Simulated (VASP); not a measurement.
# GaF (Pm-3m) in VASP: notebook, part 2 of 2

VASP 6.6.1. The steps go on from the part before.

### Step 4. Single point, PBE (species swapped into the MgIn type (P4/mmm, No. 123))

Contents of INCAR:

```
SYSTEM = GaF
ALGO = Fast
EDIFF = 1E-6
ENCUT = 520
GGA = PE
ISIF = 2
ISMEAR = 0
LASPH = .True.
LCHARG = .False.
LREAL = .False.
LWAVE = .False.
NBANDS = 17
NELM = 80
PREC = Accurate
SIGMA = 0.1
```

Contents of KPOINTS:

```
k-points
0
Gamma
  6 6 4
  0 0 0
```

Contents of POSCAR:

```
GaF
1.0
    3.1492644491      0.0000000000      0.0000000000
    0.0000000000      3.1492644491      0.0000000000
    0.0000000000      0.0000000000      3.2084094940
Ga F
1 1
Direct
    0.0000000000      0.0000000000      0.0000000000
    0.5000000000      0.5000000000      0.5000000000
```

Launch:

```console
$ cat potpaw_PBE.64/Ga_d/POTCAR potpaw_PBE.64/F/POTCAR > POTCAR
$ mpirun -np 1 vasp_std > vasp.out
```

Run time: 13 s. Hardware: 1 thread of Intel Xeon Platinum 8259CL at 2.50GHz (Skylake/Cascade Lake), shared host; peak memory 0.14 GiB.

The run converged. Its results:

- Free energy: -7.4223 eV
- Pressure: 0.0 GPa
- Band gap on the k mesh: 0.31 eV, indirect (least direct gap 1.07 eV)

Stress tensor (GPa, compression positive):
```
 0.07  0.00  0.00
 0.00  0.07  0.00
 0.00  0.00 -0.12
```

Levels at points of the mesh, in eV from the valence-band top:
```
           k point  band 6  band 7  band 8  band 9  band 10  band 11  band 12  band 13  band 14  band 15
(0.00, 0.00, 0.00)  -14.13   -6.06   -3.49   -3.39    -3.39     8.08     8.44     8.44     9.66     9.92
(0.50, 0.00, 0.00)  -14.13   -6.75   -3.19   -3.12    -0.76     0.31     8.20     8.67    12.55    14.13
(0.50, 0.50, 0.00)  -14.09   -4.82   -4.82   -3.09    -2.48     3.42     3.42     9.05    10.13    15.93
(0.00, 0.00, 0.50)  -14.13   -6.88   -3.14   -3.14    -0.81     0.43     8.51     8.51    12.57    14.26
(0.50, 0.00, 0.50)  -14.10   -4.85   -4.85   -3.04    -2.70     3.34     3.58     9.21    10.44    16.22
(0.50, 0.50, 0.50)  -14.09   -3.99   -3.99   -3.96     0.00     2.29     2.29     2.51    11.76    12.04
```

Caveat: the k mesh is coarse (spacing up to 0.49 Å⁻¹), so the values aren't converged. A k mesh can miss the band edges.

### Step 5. Relaxation of cell and atoms, PBE (species swapped into the MgIn type (P4/mmm, No. 123))

Contents of INCAR:

```
SYSTEM = GaF
PREC = Accurate ; ENCUT = 600
EDIFF = 1E-6 ; ISMEAR = 0
SIGMA = 0.1 ; LREAL = .False.
LASPH = .True. ; NELM = 100
ALGO = Fast ; ISIF = 3
LWAVE = .False. ; LCHARG = .False.
GGA = PE ; IBRION = 2
NSW = 90 ; EDIFFG = -0.04
```

Contents of KPOINTS:

```
regular mesh
0
Gamma
  6 6 4
  0 0 0
```

Contents of POSCAR:

```
GaF
1.0
    2.8876551000      0.0000000000      0.0000000000
    0.0000000000      2.8876551000      0.0000000000
    0.0000000000      0.0000000000      3.9161309000
Ga F
1 1
Direct
    0.0000000000      0.0000000000      0.0000000000
    0.5000000000      0.5000000000      0.5000000000
```

Launch:

```console
$ cat potpaw_PBE.64/Ga_d/POTCAR potpaw_PBE.64/F/POTCAR > POTCAR
$ mpirun -np 1 vasp_std > vasp.out
```

It took 81 s on 1 thread of Intel Xeon Platinum 8259CL at 2.50GHz (Skylake/Cascade Lake), shared host; peak memory 0.16 GiB.

It converged, with:

- Free energy: -7.4248 eV
- Relaxed volume: 15.96 Å³/atom
- Relaxed cell: a = 3.156 Å, b = 3.156 Å, c = 3.204 Å, α = 90.00°, β = 90.00°, γ = 90.00°
- Space group after relaxing (to 0.05 Å): Pm-3m (No. 221)
- Energy gained by relaxing: 125.3 meV/atom
- Ionic steps: 9
- Pressure after relaxing: -0.2 GPa
- Band gap on the k mesh: 0.34 eV, indirect (least direct gap 1.10 eV)

The path:
```tsv
step	energy change (eV)	largest force (eV/Å)	pressure (GPa)	volume (Å³)
1	0.0000	0.0000	-4.58	32.65
2	-0.1411	0.0000	-0.46	30.45
3	-0.1681	0.0000	1.73	29.42
4	-0.1710	0.0000	3.07	28.92
5	-0.2059	0.0000	1.89	29.84
6	-0.2461	0.0000	-1.05	32.56
7	-0.2461	0.0000	-0.93	32.44
8	-0.2504	0.0000	-0.34	32.04
9	-0.2506	0.0000	-0.19	31.92
```

Final structure:
```
CELL_PARAMETERS angstrom
3.15634 0.00000 0.00000
0.00000 3.15634 0.00000
0.00000 0.00000 3.20428
ATOMIC_POSITIONS crystal
Ga 0.00000 0.00000 0.00000
F 0.50000 0.50000 0.50000
```

Levels at points of the mesh, in eV from the valence-band top:
| k point | band 8 | band 9 | band 10 | band 11 | band 12 | band 13 |
| --- | --- | --- | --- | --- | --- | --- |
| (0.00, 0.00, 0.00) | -3.44 | -3.36 | -3.36 | 8.12 | 8.42 | 8.42 |
| (0.50, 0.00, 0.00) | -3.15 | -3.10 | -0.75 | 0.34 | 8.25 | 8.63 |
| (0.50, 0.50, 0.00) | -4.78 | -3.05 | -2.49 | 3.44 | 3.44 | 9.08 |
| (0.00, 0.00, 0.50) | -3.11 | -3.11 | -0.79 | 0.44 | 8.50 | 8.50 |
| (0.50, 0.00, 0.50) | -4.80 | -3.01 | -2.67 | 3.37 | 3.57 | 9.21 |
| (0.50, 0.50, 0.50) | -3.95 | -3.93 | 0.00 | 2.32 | 2.32 | 2.50 |

A k mesh can miss the band edges.

### Step 6. Single point, PBE (species swapped into the MgIn type (P4/mmm, No. 123))

Contents of INCAR:

```
  PREC = Accurate
  ENCUT = 520
  EDIFF = 1E-6
  ISMEAR = 0
  SIGMA = 0.1
  LREAL = False
  LASPH = True
  NELM = 80
  ALGO = Fast
  ISIF = 2
  LWAVE = False
  LCHARG = False
  GGA = PE
  NBANDS = 17
```

Contents of KPOINTS:

```
regular mesh
0
Gamma
  6 6 4
```

POSCAR is that of step 5.

Potentials or basis: VASP PAW PBE potentials, release 64 (Ga_d, F).

Launch:

```console
$ cat potpaw_PBE.64/Ga_d/POTCAR potpaw_PBE.64/F/POTCAR > POTCAR
$ mpirun -np 1 vasp_std > vasp.out
```

OUTCAR:

```text
PREC = Accurate
   ENCUT = 520
   EDIFF = 1E-6
   ISMEAR = 0
   LREAL = False
   LASPH = True
   NELM = 80
   ISIF = 2
   GGA = PE

 ion  position               nearest neighbor table
   1  0.000  0.000  0.000-
   2  0.500  0.500  0.500-

  LATTYP: Found a simple tetragonal cell.
 ALAT       =     2.8876551000
 C/A-ratio  =     1.3561629642

  Lattice vectors:

 A1 = (   2.8876551000,   0.0000000000,   0.0000000000)
 A2 = (   0.0000000000,   2.8876551000,   0.0000000000)
 A3 = (   0.0000000000,   0.0000000000,   3.9161309000)
[... 191 lines left out ...]
      5     -12.3301      2.00000
      6     -12.3057      2.00000
[... 457 lines left out ...]
      4     -12.3912      2.00000
      5     -12.3240      2.00000
      6     -12.2919      2.00000
[... 9 lines left out ...]
     16      20.2079      0.00000
     17      20.5880      0.00000

 [... further k-points ...]
[... 5 lines left out ...]
  --------------------------------------------------------------------------------------
  -------------------------------------------------------------------------------------
  Total        0.0296799      0.0296799     -2.7724338      0.0000000      0.0000000      0.0000000
  in kB        1.4562152      1.4562152   -136.0266264      0.0000000      0.0000000      0.0000000
  external PRESSURE =     -44.3713987 kB  Pullay stress =       0.0000000 kB

 VOLUME and BASIS-vectors are now :
 -----------------------------------------------------------------------------
  energy-cutoff  :      520.00
  volume of cell :       32.65
      direct lattice vectors                 reciprocal lattice vectors
     2.887655100  0.000000000  0.000000000     0.346301745  0.000000000  0.000000000
     0.000000000  2.887655100  0.000000000     0.000000000  0.346301745  0.000000000
     0.000000000  0.000000000  3.916130900     0.000000000  0.000000000  0.255354079

 POSITION                                       TOTAL-FORCE (eV/Angst)
 -----------------------------------------------------------------------------------
      0.00000      0.00000      0.00000         0.000000      0.000000      0.000000
      1.44383      1.44383      1.95807         0.000000      0.000000      0.000000
 -----------------------------------------------------------------------------------
    total drift:                                0.000000      0.000000     -0.000000

  FREE ENERGIE OF THE ION-ELECTRON SYSTEM (eV)
  ---------------------------------------------------
  free  energy   TOTEN  =        -7.1726957079 eV

  energy  without entropy=       -7.1712431260  energy(sigma->0) =       -7.17196942
```

OSZICAR:

```text
N       E                     dE             d eps       ncg     rms          rms(c)
DAV:   1     0.128049164279E+03    0.12805E+03   -0.10708E+04  1093   0.192E+03
DAV:   2     0.262213408309E+01   -0.12543E+03   -0.11672E+03  1140   0.358E+02
DAV:   3    -0.832036488690E+01   -0.10942E+02   -0.10885E+02  1196   0.917E+01
DAV:   4    -0.845973892129E+01   -0.13937E+00   -0.13932E+00  1140   0.109E+01
DAV:   5    -0.846176209861E+01   -0.20232E-02   -0.20230E-02  1248   0.123E+00    0.593E+00
RMM:   6    -0.727333349871E+01    0.11884E+01   -0.24133E+00  1324   0.938E+00    0.230E+00
RMM:   7    -0.720541912758E+01    0.67914E-01   -0.94838E-02  1395   0.229E+00    0.123E+00
RMM:   8    -0.718177985260E+01    0.23639E-01   -0.17868E-01  1461   0.308E+00    0.720E-01
RMM:   9    -0.717340295004E+01    0.83769E-02   -0.92092E-03  1433   0.782E-01    0.301E-01
RMM:  10    -0.717272238964E+01    0.68056E-03   -0.77269E-03  1413   0.670E-01    0.752E-02
RMM:  11    -0.717275759662E+01   -0.35207E-04   -0.47603E-04  1520   0.189E-01    0.561E-02
RMM:  12    -0.717270341584E+01    0.54181E-04   -0.22452E-04  1386   0.102E-01    0.219E-02
RMM:  13    -0.717270206022E+01    0.13556E-05   -0.15687E-05  1282   0.333E-02    0.211E-02
RMM:  14    -0.717269648084E+01    0.55794E-05   -0.24524E-05  1201   0.332E-02    0.645E-03
RMM:  15    -0.717269570790E+01    0.77294E-06   -0.10891E-06   856   0.103E-02
   1 F= -.71726957E+01 E0= -.71719694E+01  d E =-.145258E-02
```

stdout:

```text
POSCAR found type information on POSCAR GaF
 POSCAR found :  2 types and       2 ions
 scaLAPACK will be used
 LDA part: xc-table for (Slater+PW92), standard interpolation
 POSCAR, INCAR and KPOINTS ok, starting setup
 FFT: planning ... GRIDC
 FFT: planning ... GRID_SOFT
 FFT: planning ... GRID
 WAVECAR not read
 entering main loop
```

Run time: 16 s. Hardware: 1 thread of Intel Xeon Platinum 8259CL at 2.50GHz (Skylake/Cascade Lake), shared host; peak memory 0.15 GiB.

Results:

* Free energy: -7.1727 eV
* Pressure: -4.4 GPa
* Band gap on the k mesh: none (metal or under the smearing width)

Stress tensor (GPa, compression positive):
```
  0.15   0.00   0.00
  0.00   0.15   0.00
  0.00   0.00 -13.60
```

Levels at points of the mesh, in eV from the Fermi level:
```
           k point  band 7  band 8  band 9  band 10  band 11  band 12  band 13  band 14
(0.00, 0.00, 0.00)   -6.70   -3.74   -2.10    -2.10     5.44     9.01    10.04    10.04
(0.50, 0.00, 0.00)   -5.59   -2.98   -1.89    -0.98    -0.74     5.54    11.97    12.97
(0.50, 0.50, 0.00)   -3.70   -3.70   -2.71    -0.26     2.60     2.60     7.59     8.44
(0.00, 0.00, 0.50)   -7.73   -2.03   -2.03    -1.19     1.49     9.74     9.74    13.20
(0.50, 0.00, 0.50)   -4.33   -4.13   -3.36    -1.88     1.56     5.38     9.92    12.50
(0.50, 0.50, 0.50)   -3.26   -3.26   -3.02     0.55     1.61     1.61     5.09     9.14
```

Caveat: the k mesh is coarse (spacing up to 0.40 Å⁻¹), so the values aren't converged.

### Step 7. Overview

```csv
task,cell,k mesh,cutoff (eV),smearing,mesh quality,gap on the mesh (eV),pressure (GPa),relaxed volume (Å³/atom)
single point,"species swapped into the MgIn type (P4/mmm, No. 123)",12 × 12 × 12,520,gaussian 0.02 eV,not flagged,0.33,-0.2,-
relaxation of cell and atoms,"relaxed from: species swapped into the MgIn type (P4/mmm, No. 123)",12 × 12 × 12,600,gaussian 0.02 eV,not flagged,0.32,-0.1,15.83
single point,"species swapped into the MgIn type (P4/mmm, No. 123)",6 × 6 × 4,520,gaussian 0.1 eV,coarse,none,-4.4,-
relaxation of cell and atoms,"relaxed from: species swapped into the MgIn type (P4/mmm, No. 123)",6 × 6 × 4,600,gaussian 0.1 eV,not flagged,0.34,-0.2,15.96
```

Alike in all rows: level PBE; potentials or basis VASP PAW PBE potentials, release 64 (Ga_d, F); no spin polarisation.

Caveats: some runs use coarse meshes.

Total energies depend on the potentials used, so only differences within one code and one set of settings carry meaning.
